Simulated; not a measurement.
# TaN/GaN/Mg under bias

Wanted: I(V) for TaN/GaN/Mg. The lower electrode is TaN rock salt(111), the upper one Mg hcp(0001); the barrier is GaN zinc blende(111) (whole bilayers). In the first transport cell, after relaxation, the nearest pair of electrode and barrier is Ta–N at 2.49 Å, at a slant, at the lower face and Mg–Ga at 3.02 Å, at a slant, at the upper one. All share a net of side 3.125 Å, which strains the lower electrode by +0.0 %, the upper one by -2.0 % and the barrier by -2.9 %, against typed lattice constants near PBE's. The first steps treat the bulk electrodes alone.

Program: an electronic-structure code. Level of theory: PBE DFT, plane waves, PAW files, in the first sound run; inputs show where later runs differ. Results are calculated unless marked as measured.

## Step 1: The starting structure

The structure is cubic, space group Fm-3m (No. 225). Conventional cell: a = 4.420 Å, b = 4.420 Å, c = 4.420 Å, α = 90.00°, β = 90.00°, γ = 90.00°. Ta has 6 N at 2.21 Å nearest. Nearest to N lie 6 Ta at 2.21 Å. Farther neighbours and most contacts between anions are not listed.

## Step 2: Layer spacing of the electrode, 6 atoms, electrode TaN rock salt(111)

The electrode is held to the junction's net and relaxed along the normal; its spacing is used for the ideal lead layers.

File input.yaml:

```yaml
crystal:
  lattice:
    - [3.125, 0.0, 0.0]
    - [-1.5625, 2.7063293868, 0.0]
    - [0.0, 0.0, 7.6563709557]
  atoms:
    - { symbol: Ta, position: [0.0, 0.0, 0.0] }
    - { symbol: "N", position: [0.3333333333, 0.6666666667, 0.1666666667] }
    - { symbol: Ta, position: [0.6666666667, 0.3333333333, 0.3333333333] }
    - { symbol: "N", position: [0.0, 0.0, 0.5] }
    - { symbol: Ta, position: [0.3333333333, 0.6666666667, 0.6666666667] }
    - { symbol: "N", position: [0.6666666667, 0.3333333333, 0.8333333333] }
kpoints:
  mp_grid: { grid: [12, 12, 4] }
scf:
  occupations: { method: fermi_dirac, width: 0.1 }
  max_iter: 150
hamiltonian:
  xc: pbe
relax:
  f_tol: 0.01
  max_steps: 40
  cell: { fix: [a, b, angles] }
```

On the command line:

```
dft run input.yaml --threads 8 --pin off --max-ram 20480MiB --backend cpu --events-out ev --progress --plain --runs-dir out
```

Numbers of over 12 decimals in the logs are rounded to 6 here.

The log of the run:

```text
Engine: dft, aarch64-unknown-linux-gnu
Pseudopotentials: kind: paw
Pseudopotential: Ta, paw, valence charge 13, recommended cutoff 420 eV (normal), Ta.paw
Pseudopotential: N, paw, valence charge 5, recommended cutoff 420 eV (normal), N.paw
Functional definition: PBE
  parameter kappa = 0.804
  parameter beta = 0.066725
  exchange = pbe_x(kappa = kappa, mu = beta*pi^2/3)
  correlation = pbe_c(beta = beta)
Crystal: 6 atoms, lattice volume = 64.752 Å³
Basis set: ecut = 420 eV, 1249 PW (Γ), exchange–correlation on 48×48×108 points (8 copies of the dense FFT grid, shifted against one another)
Bands: 33, of which v1, the nominal top of the filled ones, is band 27 counted from 1 (26 counted from 0)
Symmetry: 36 space group operations
Space group: R-3m (ITA 166), of the structure as read, at distance tolerance 4.0e-5 Å
k-points: 69 of 576
Non-local potential: Ta, projectors of the file, l = 0: 3, l = 1: 2, l = 2: 2, l = 3: 1
Non-local potential: N, projectors of the file, l = 0: 2, l = 1: 2, l = 2: 1
PAW form: soft (Blöchl's): semilocal exchange-correlation on the pseudo side does not see the compensation charge
PAW one-centre angular grid: Ta, 590 points (default); XC on 64 Gauss nodes
PAW one-centre angular grid: N, 110 points (default); XC on 64 Gauss nodes
Initial density: superposition of atomic densities (neutral atoms: chi_scale 0, normalization atom), corrected by the library's trained network
Initial wavefunctions: pseudopotential atomic-orbital guess
Functional: x = pbe(κ = 0.804, μ = 0.219515), c = pbe(β = 0.066725)
SCF iter   1: F=—  HF=-30953.796627 eV  |F-HF|=—  |Δ(HF+E_count)|=         —  Δρ=1.76e-3  dr2=9.64e-4  ethr=1.77e-3  ⟨swp⟩=5.5  Hψ=20017  notcnv=0  defer=12
automatic band count: the SCF goes on with 39 bands, as 33 were too few: the levels above may hold too much charge
preconditioner: auto → Kerker (q_TF=auto, 2.647 Å⁻¹)  [metal: Δε(μ)=0.038 eV  Ē_g=10.864 eV  σ=0.100 eV  W_gap=0.09  n_scr=24 (ndim 8)  ℏωp=25.3 eV  f_vac=0.000  D(μ)=2.42/eV (n_scr^D=24)]
SCF iter   2: F=—  HF=-30953.796590 eV  |F-HF|=—  |Δ(HF+E_count)|=   3.73e-5  Δρ=9.58e-4  dr2=2.17e-4  ethr=1.79e-6  ⟨swp⟩=2.1  Hψ=5111  notcnv=0  defer=11
SCF iter   3: F=—  HF=-30953.796950 eV  |F-HF|=—  |Δ(HF+E_count)|=   3.60e-4  Δρ=1.79e-4  dr2=1.54e-5  ethr=4.01e-7  ⟨swp⟩=2.0  Hψ=3438  notcnv=0  defer=11
SCF iter   4: F=—  HF=-30953.796990 eV  |F-HF|=—  |Δ(HF+E_count)|=   4.05e-5  Δρ=5.21e-5  dr2=1.12e-6  ethr=2.85e-8  ⟨swp⟩=2.3  Hψ=3463  notcnv=0  defer=11
iter 5 did not close the SCF: its close was put off for the readings that it lacked (scf_convergence_deferred on its scf_iter line)
SCF iter   5: F=-30953.796990 eV  HF=-30953.796990 eV  |F-HF|=8.73e-9  |Δ(HF+E_count)|=   2.25e-7  Δρ=6.37e-6  dr2=1.29e-8  ethr=2.07e-9  ⟨swp⟩=3.0  Hψ=4742  notcnv=0  defer=11
SCF iter   6: F=-30953.796990 eV  HF=-30953.796990 eV  |F-HF|=1.56e-10  |Δ(HF+E_count)|=   1.07e-8  Δρ=1.04e-6  dr2=2.74e-10  ethr=2.39e-11  ⟨swp⟩=2.0  Hψ=7700  notcnv=0
SCF 1 converged in 6 iterations: F = -30953.796990 eV  dr2 = 2.74e-10
  greatest PAW one-centre occupation: 0.999 electrons in one spin orbital (limit 2), on the Ta atom at site 4 (counted from 0), in its partial waves of l = 0
relax step   1: F+E_penalty+E_count = -30953.79699038 eV  Δ(F+E_penalty+E_count) = +0.000e0 eV  max|allowed force component| = 1.579e-26 eV/Å  Δτ_max = 0.0000 Å  P = -0.510 GPa  Ω = 64.752 Å³  fix = [a, b, alpha, beta, gamma]  reactions: a -0.257, b -0.257 GPa  (6 SCF iters, dr2 threshold 1.00e-7 eV, accepted)
Crystal: 6 atoms, lattice volume = 64.537 Å³
Bands: 39, of which v1, the nominal top of the filled ones, is band 27 counted from 1 (26 counted from 0)
Initial density: handed on by an earlier stage of this run
Initial wavefunctions: those handed on with the density
iter 1 solved again at ethr=5.65e-7 eV; its pass at ethr=3.10e-3 eV (dr2=3.05e-4 eV) is discarded
SCF iter   1: F=—  HF=-30953.798107 eV  |F-HF|=—  |Δ(HF+E_count)|=         —  Δρ=7.00e-4  dr2=3.19e-4  ethr=5.65e-7  ⟨swp⟩=2.5  Hψ=11198  notcnv=0
preconditioner: auto → Kerker (q_TF=auto, 2.648 Å⁻¹)  [metal: Δε(μ)=0.031 eV  Ē_g=10.907 eV  σ=0.100 eV  W_gap=0.08  n_scr=24 (ndim 8)  ℏωp=25.3 eV  f_vac=0.000  D(μ)=2.40/eV (n_scr^D=24)]
SCF iter   2: F=—  HF=-30953.798096 eV  |F-HF|=—  |Δ(HF+E_count)|=   1.11e-5  Δρ=3.39e-4  dr2=8.31e-5  ethr=5.65e-7  ⟨swp⟩=1.6  Hψ=2751  notcnv=0
SCF iter   3: F=—  HF=-30953.798069 eV  |F-HF|=—  |Δ(HF+E_count)|=   2.66e-5  Δρ=6.68e-5  dr2=3.69e-6  ethr=1.54e-7  ⟨swp⟩=2.4  Hψ=3408  notcnv=0
iter 4 did not close the SCF: its close was put off for the readings that it lacked (scf_convergence_deferred on its scf_iter line)
SCF iter   4: F=-30953.798068 eV  HF=-30953.798068 eV  |F-HF|=3.54e-8  |Δ(HF+E_count)|=   1.06e-6  Δρ=1.59e-5  dr2=9.82e-8  ethr=6.83e-9  ⟨swp⟩=2.5  Hψ=3877  notcnv=0
iter 5 did not close the SCF: its close was put off for the readings that it lacked (scf_convergence_deferred on its scf_iter line)
SCF iter   5: F=-30953.798068 eV  HF=-30953.798068 eV  |F-HF|=9.46e-11  |Δ(HF+E_count)|=   4.13e-9  Δρ=1.94e-6  dr2=1.57e-9  ethr=1.82e-10  ⟨swp⟩=2.2  Hψ=3641  notcnv=0
SCF iter   6: F=-30953.798068 eV  HF=-30953.798068 eV  |F-HF|=1.46e-11  |Δ(HF+E_count)|=  2.98e-10  Δρ=2.02e-7  dr2=2.11e-11  ethr=2.91e-12  ⟨swp⟩=1.0  Hψ=6767  notcnv=0
SCF 2 converged in 6 iterations: F = -30953.798068 eV  dr2 = 2.11e-11
relax step   2: F+E_penalty+E_count = -30953.79806828 eV  Δ(F+E_penalty+E_count) = -1.078e-3 eV  max|allowed force component| = 1.672e-27 eV/Å  Δτ_max = 0.0000 Å  P = +0.596 GPa  Ω = 64.537 Å³  energy of the carried Pulay correction = +6.702e-4 eV  fix = [a, b, alpha, beta, gamma]  reactions: a +0.687, b +0.687 GPa  (6 SCF iters, dr2 threshold 6.00e-7 eV, accepted)
Crystal: 6 atoms, lattice volume = 64.600 Å³
iter 1 solved again at ethr=4.87e-8 eV; its pass at ethr=3.10e-3 eV (dr2=2.63e-5 eV) is discarded
SCF iter   1: F=—  HF=-30953.797909 eV  |F-HF|=—  |Δ(HF+E_count)|=         —  Δρ=2.04e-4  dr2=2.73e-5  ethr=4.87e-8  ⟨swp⟩=2.5  Hψ=10853  notcnv=0
preconditioner: auto → Kerker (q_TF=auto, 2.648 Å⁻¹)  [metal: Δε(μ)=0.028 eV  Ē_g=10.895 eV  σ=0.100 eV  W_gap=0.07  n_scr=24 (ndim 8)  ℏωp=25.3 eV  f_vac=0.000  D(μ)=2.40/eV (n_scr^D=24)]
SCF iter   2: F=—  HF=-30953.797956 eV  |F-HF|=—  |Δ(HF+E_count)|=   4.72e-5  Δρ=9.88e-5  dr2=7.07e-6  ethr=4.87e-8  ⟨swp⟩=1.6  Hψ=2764  notcnv=0
iter 3 did not close the SCF: its close was put off for the readings that it lacked (scf_convergence_deferred on its scf_iter line)
SCF iter   3: F=-30953.797954 eV  HF=-30953.797954 eV  |F-HF|=1.68e-7  |Δ(HF+E_count)|=   2.26e-6  Δρ=1.96e-5  dr2=3.18e-7  ethr=1.31e-8  ⟨swp⟩=2.4  Hψ=3395  notcnv=0
iter 4 did not close the SCF: its close was put off for the readings that it lacked (scf_convergence_deferred on its scf_iter line)
SCF iter   4: F=-30953.797954 eV  HF=-30953.797954 eV  |F-HF|=3.04e-9  |Δ(HF+E_count)|=   9.26e-8  Δρ=4.65e-6  dr2=8.41e-9  ethr=5.89e-10  ⟨swp⟩=2.4  Hψ=3874  notcnv=0
iter 5 did not close the SCF: its close was put off for the readings that it lacked (scf_convergence_deferred on its scf_iter line)
SCF iter   5: F=-30953.797954 eV  HF=-30953.797954 eV  |F-HF|=1.46e-11  |Δ(HF+E_count)|=  4.04e-10  Δρ=5.62e-7  dr2=1.33e-10  ethr=1.56e-11  ⟨swp⟩=2.2  Hψ=3601  notcnv=0
SCF iter   6: F=-30953.797954 eV  HF=-30953.797954 eV  |F-HF|=0.00e0  |Δ(HF+E_count)|=  1.46e-11  Δρ=5.74e-8  dr2=1.55e-12  ethr=1.00e-12  ⟨swp⟩=1.0  Hψ=5660  notcnv=0
SCF 3 converged in 6 iterations: F = -30953.797954 eV  dr2 = 1.55e-12
relax step   3: F+E_penalty+E_count = -30953.79795373 eV  Δ(F+E_penalty+E_count) = +1.146e-4 eV  max|allowed force component| = 1.135e-26 eV/Å  Δτ_max = 0.0000 Å  P = +0.273 GPa  Ω = 64.600 Å³  energy of the carried Pulay correction = +4.756e-4 eV  fix = [a, b, alpha, beta, gamma]  reactions: a +0.412, b +0.412 GPa  (6 SCF iters, dr2 threshold 4.32e-7 eV, accepted)
Initial wavefunctions: pseudopotential atomic-orbital guess (no wavefunctions were taken with the density)
iter 1 solved again at ethr=4.61e-8 eV; its pass at ethr=3.10e-3 eV (dr2=2.49e-5 eV) is discarded
SCF iter   1: F=—  HF=-30953.797525 eV  |F-HF|=—  |Δ(HF+E_count)|=         —  Δρ=1.38e-5  dr2=1.59e-8  ethr=4.61e-8  ⟨swp⟩=3.2  Hψ=17505  notcnv=0
preconditioner: auto → Kerker (q_TF=auto, 2.648 Å⁻¹)  [metal: Δε(μ)=0.027 eV  Ē_g=10.896 eV  σ=0.100 eV  W_gap=0.07  n_scr=24 (ndim 8)  ℏωp=25.3 eV  f_vac=0.000  D(μ)=2.40/eV (n_scr^D=24)]
SCF iter   2: F=—  HF=-30953.797576 eV  |F-HF|=—  |Δ(HF+E_count)|=   5.16e-5  Δρ=7.55e-6  dr2=4.06e-9  ethr=2.94e-11  ⟨swp⟩=2.3  Hψ=4685  notcnv=0
SCF iter   3: F=—  HF=-30953.797576 eV  |F-HF|=—  |Δ(HF+E_count)|=   1.36e-8  Δρ=6.51e-7  dr2=1.05e-10  ethr=7.51e-12  ⟨swp⟩=2.0  Hψ=3730  notcnv=0
iter 4 did not close the SCF: its close was put off for the readings that it lacked (scf_convergence_deferred on its scf_iter line)
SCF iter   4: F=-30953.797576 eV  HF=-30953.797576 eV  |F-HF|=2.55e-11  |Δ(HF+E_count)|=  2.91e-11  Δρ=1.47e-7  dr2=2.91e-12  ethr=1.00e-12  ⟨swp⟩=1.0  Hψ=2691  notcnv=0
iter 5 did not close the SCF: its close was put off for the readings that it lacked (scf_convergence_deferred on its scf_iter line)
SCF iter   5: F=-30953.797576 eV  HF=-30953.797576 eV  |F-HF|=2.55e-11  |Δ(HF+E_count)|=  3.64e-11  Δρ=2.34e-8  dr2=2.28e-13  ethr=1.00e-12  ⟨swp⟩=1.0  Hψ=2691  notcnv=0
iter 6 did not close the SCF: its close was put off for the readings that it lacked (scf_convergence_deferred on its scf_iter line)
SCF iter   6: F=-30953.797576 eV  HF=-30953.797576 eV  |F-HF|=7.28e-12  |Δ(HF+E_count)|=  7.28e-12  Δρ=5.84e-9  dr2=1.96e-14  ethr=1.00e-12  ⟨swp⟩=1.0  Hψ=2691  notcnv=0
iter 7 did not close the SCF: its close was put off for the readings that it lacked (scf_convergence_deferred on its scf_iter line)
SCF iter   7: F=-30953.797576 eV  HF=-30953.797576 eV  |F-HF|=7.28e-12  |Δ(HF+E_count)|=  7.28e-12  Δρ=2.50e-9  dr2=2.27e-15  ethr=1.00e-12  ⟨swp⟩=1.0  Hψ=2691  notcnv=0
SCF iter   8: F=-30953.797576 eV  HF=-30953.797576 eV  |F-HF|=3.64e-12  |Δ(HF+E_count)|=  3.64e-12  Δρ=3.52e-10  dr2=7.04e-17  ethr=1.00e-12  ⟨swp⟩=1.0  Hψ=5660  notcnv=0
SCF 4 converged in 8 iterations: F = -30953.797576 eV  dr2 = 7.04e-17
relax step   4: F+E_penalty+E_count = -30953.79757632 eV  Δ(F+E_penalty+E_count) = +3.774e-4 eV  max|allowed force component| = 3.125e-28 eV/Å  Δτ_max = 0.0000 Å  P = +0.262 GPa  Ω = 64.600 Å³  fix = [a, b, alpha, beta, gamma]  reactions: a +0.406, b +0.406 GPa  stress off target by 2.43e-2 GPa on what of the cell is left free  SCF on the basis re-selected at this cell (its energy is not comparable with the rows above)  (8 SCF iters)
basis re-selected at this cell: Δ(F+E_penalty+E_count) = +3.774e-4 eV, ΔP = -0.011 GPa vs the last step (what re-selecting the basis moved, of the pressure what is left beyond the Pulay correction that the steps carried, after the strain that the cell walked since its last selection, with what the two solves' SCF thresholds leave and, on support functions, any second-order correction that the steps lacked; it is no m [...]
SCF converged after 8 iterations
Free energy (F): -30953.797576 eV
Harris-Foulkes:  -30953.797576 eV  (|F-HF|=3.64e-12)
Internal energy: -30953.717320 eV  (E = F + TS)
E sigma→0 (E₀):  -30953.757448 eV
Entropy (-TS):   -0.080257 eV (-13.376 meV/atom)
Fermi energy:    21.404148 eV
--- Per-component energies (eV) ---
  E_band       = -146.753418
  E_kinetic    = 1501.407393
  E_local      = -1775.215387  (includes V_loc(G=0)·N_el)
  E_nonlocal   = 179.489284
  E_hartree    = 596.340433
  E_xc         = -839.914233
  E_vxc        = -847.326766  (∫ρ·V_xc dr)
  E_paw        = -25572.698512  (= ΣΔE_a)
  E_vpaw       = -397.789273  (= ΣTr[D̂ρ^β])
  E_aug_tail   = 0.000466  (compensation charges beyond the density's cutoff)
  E_ewald      = -5043.126764
  E_smearing   = -0.080257  (= −TS)
  E_closure    = 0.000000  (closes the sum)
  Σ components = -30953.797576   (vs F -30953.797576, Δ=0.00e0)
--- Forces (eV/Å), atoms counted from 1 ---
  atom   1  Ta     0.00000000     0.00000000     0.00000000
  atom   2  N      0.00000000     0.00000000     0.00000000
  atom   3  Ta    -0.00000000    -0.00000000    -0.00000000
  atom   4  N      0.00000000     0.00000000     0.00000000
  atom   5  Ta     0.00000000     0.00000000     0.00000000
  atom   6  N     -0.00000000    -0.00000000     0.00000000
  max |Σ_I F_I| component: 1.15e-28 eV/Å
--- Stress (GPa, compression-positive) ---
        0.405565      -0.000000       0.000000
       -0.000000       0.405565      -0.000000
       -0.000000      -0.000000      -0.024332
  P = ⅓ Tr σ = 0.2623 GPa (2.623 kbar)
--- Relaxed structure (3 steps of the walk, 3 accepted, 1 SCFs on fresh bases) ---
  F+E_penalty+E_count = -30953.79757632 eV   max|allowed force component| = 3.125e-28 eV/Å   (the final SCF, on the basis selected at the relaxed cell)
  cell:  # Å, volume = 64.5995 Å³
    - [3.125000, 0, 0]
    - [-1.562500, 2.706329, 0]
    - [0, 0, 7.638333]
  atoms:
    - { symbol: Ta, position: [0, 0, 0] }
    - { symbol: N, position: [0.333333, 0.666667, 0.166667] }
    - { symbol: Ta, position: [0.666667, 0.333333, 0.333333] }
    - { symbol: N, position: [0, 0, 0.5] }
    - { symbol: Ta, position: [0.333333, 0.666667, 0.666667] }
    - { symbol: N, position: [0.666667, 0.333333, 0.833333] }
```

The job ended after 4.7 s (8 threads of Arm Neoverse V1, shared host; peak memory 0.53 GiB).

Step by step:

```
step  energy less that of the first step (eV)  largest force component (eV/Å)  pressure (GPa)  volume (Å³)
   1                                   0.0000                          0.0000           -0.51        64.75
   2                                  -0.0011                          0.0000            0.60        64.54
   3                                  -0.0010                          0.0000            0.27        64.60
  4*                                  -0.0006                          0.0000            0.26        64.60
```

Relaxation steps marked * repeat the geometry before them on a plane-wave basis chosen anew for their cell, so energy and pressure can jump there.

The run keeps the 36 symmetry operations that it works with, so distortions that break them were not tested.

```
     cell as run  before  after  change
           a (Å)   3.125  3.125  -0.0 %
           b (Å)   3.125  3.125  -0.0 %
           c (Å)   7.656  7.638  -0.2 %
volume (Å³/atom)   10.79  10.77  -0.2 %
```

The relaxed structure:

```xyz
6
Lattice="3.1250 0.0000 0.0000 -1.5625 2.7063 0.0000 0.0000 0.0000 7.6383" Properties=species:S:1:pos:R:3 pbc="T T T"
Ta    0.0000    0.0000    0.0000
N     0.0000    1.8042    1.2731
Ta    1.5625    0.9021    2.5461
N     0.0000    0.0000    3.8192
Ta    0.0000    1.8042    5.0922
N     1.5625    0.9021    6.3653
```

This step gave:

```yaml
free_energy: -30953.7976 eV
fermi_energy: 21.40 eV
pressure: 0.2623 GPa
```

The cell shrank by 0.2 % in volume.

(Part 1 of 4 ends here.)

[Logs are printed without paths, hosts, clocks, repeated set-up lines and the standing remarks that a program may print on its own settings, such as how far it seeks lower states.]

[Hosts, paths, dates, database ids (printed as entryN), source tags and the programs' standing remarks are cut or masked in the printed files.]
